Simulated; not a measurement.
All numbers below come from DFT PBE, scalar-relativistic, plane waves, PAW. Settings: cutoff 420 eV, Γ-centred meshes spaced at most about 0.3 Å⁻¹, and about 0.25 Å⁻¹ or finer for metals (2π included), Gaussian smearing. No spin polarisation.

All energies are static (0 K, no zero-point motion).

Question: Order these relaxed structures of Ga4TeO by energy, lowest first, with the energy over the lowest of them.
A.

Space group P-3m1 (No. 164). a = 3.819 Å, b = 3.819 Å, c = 9.433 Å, α = 90.00°, β = 90.00°, γ = 120.00°
```json
{"atom": "Ga", "site": "2d", "symmetry": "3m.", "x": "0.6667", "y": "0.3333", "z": "0.3872"}
{"atom": "Ga", "site": "2d", "symmetry": "3m.", "x": "0.3333", "y": "0.6667", "z": "0.1959"}
{"atom": "Te", "site": "1a", "symmetry": "-3m.", "x": "0.0000", "y": "0.0000", "z": "0.0000"}
{"atom": "O", "site": "1b", "symmetry": "-3m.", "x": "0.0000", "y": "0.0000", "z": "0.5000"}
```

B.

Space group Cmmm (No. 65). a = 5.633 Å, b = 10.164 Å, c = 4.611 Å, α = 90.00°, β = 90.00°, γ = 90.00°
```json
{"atom": "Ga", "site": "4i", "symmetry": "m2m", "x": "0.5000", "y": "0.1763", "z": "0.0000"}
{"atom": "Ga", "site": "4f", "symmetry": "..2/m", "x": "0.2500", "y": "0.2500", "z": "0.5000"}
{"atom": "Te", "site": "2d", "symmetry": "mmm", "x": "0.0000", "y": "0.0000", "z": "0.5000"}
{"atom": "O", "site": "2b", "symmetry": "mmm", "x": "0.5000", "y": "0.0000", "z": "0.0000"}
```

C.

Space group P-6m2 (No. 187). a = 3.118 Å, b = 3.118 Å, c = 13.946 Å, α = 90.00°, β = 90.00°, γ = 120.00°
```json
{"atom": "Ga", "site": "2g", "symmetry": "3m.", "x": "0.0000", "y": "0.0000", "z": "0.6047"}
{"atom": "Ga", "site": "2i", "symmetry": "3m.", "x": "0.6667", "y": "0.3333", "z": "0.7874"}
{"atom": "Te", "site": "1a", "symmetry": "-6m2", "x": "0.0000", "y": "0.0000", "z": "0.0000"}
{"atom": "O", "site": "1f", "symmetry": "-6m2", "x": "0.6667", "y": "0.3333", "z": "0.5000"}
```

Answer: B (0 meV/atom), A (48 meV/atom), C (66 meV/atom). Counting O or Te atoms around Ga (for each partner element, those within 1.25 times its shortest distance or 1.15 times the sum of covalent radii, where it is the nearest in units of that sum or under 1.3; the shortest distance is added where it is long for a bond; a slash parts the counts of unlike sites): B has Ga 1/2; A has Ga 3/3 from 2.4 Å; C has Ga 3 from 2.3 Å/3 from 3.5 Å. All come from invented guesses. The lowest form computed isn't among them: it has space group P1 (No. 1), 23.1 Å³/atom and lies 176 meV/atom below the best shown.

The k mesh leaves some 4 meV/atom of noise in the energy of each metallic cell. Spin–orbit coupling, which can matter for Te, is left out. Cells relaxed within their symmetry can be saddle points. Some candidate types were left out of the draw beforehand, so a known form may be missing.
